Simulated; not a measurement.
Al₂GaN₃, ordered on the zincblende lattice with 6 atoms a cell, 6 atoms and 34 valence electrons in a cell of about 64 Å³, was run 8 times, each time on 4 threads of Arm Neoverse V1, with other jobs on the host. The times are single readings and vary with the host's load.

| run | k mesh | irreducible k | cutoff (eV) | plane waves | bands | SCF iterations | wall time | peak host memory (GiB) |
| --- | --- | --- | --- | --- | --- | --- | --- | --- |
| relaxation, PBE | 12×12×4 | 69 | 420 | 1261 | 23 | 75 | 35 s | 0.48 |
| relaxation, r2SCAN | 12×12×4 | 69 | 500 | 1647 | 23 | 31 | 31 s | 0.57 |
| bands, PBE | 12×12×4 | 69 | 420 | 1249 | 22 | 6 | ? | ? |
| single point, r2SCAN | 12×12×4 | 69 | 500 | 1647 | 22 | 8 | 7.8 s | 0.5 |
| single point, HSE06 | 6×6×2 | 14 | 420 | 1249 | 22 | 15 | ? | ? |
| single point, PBE+SOC | 12×12×4 | 69 | 420 | 1249 | 44 | 10 | ? | ? |
| field response, r2SCAN | 9×9×4 | 95 | 500 | 1647 | 23 | 15 | ? | ? |
| single point, PBE0 | 6×6×2 | 14 | 420 | 1249 | 22 | 14 | 42 s | 1.2 |

**Question.** Estimate the missing times and memories.

**Answer.**
```csv
run,wall time,peak host memory (GiB)
"field response, r2SCAN",2.2 min,1.4
"single point, PBE+SOC",25 s,0.8
"bands, PBE",5.7 s,0.44
"single point, HSE06",40 s,1.2
```

Only the levels marked +SOC include spin-orbit coupling.
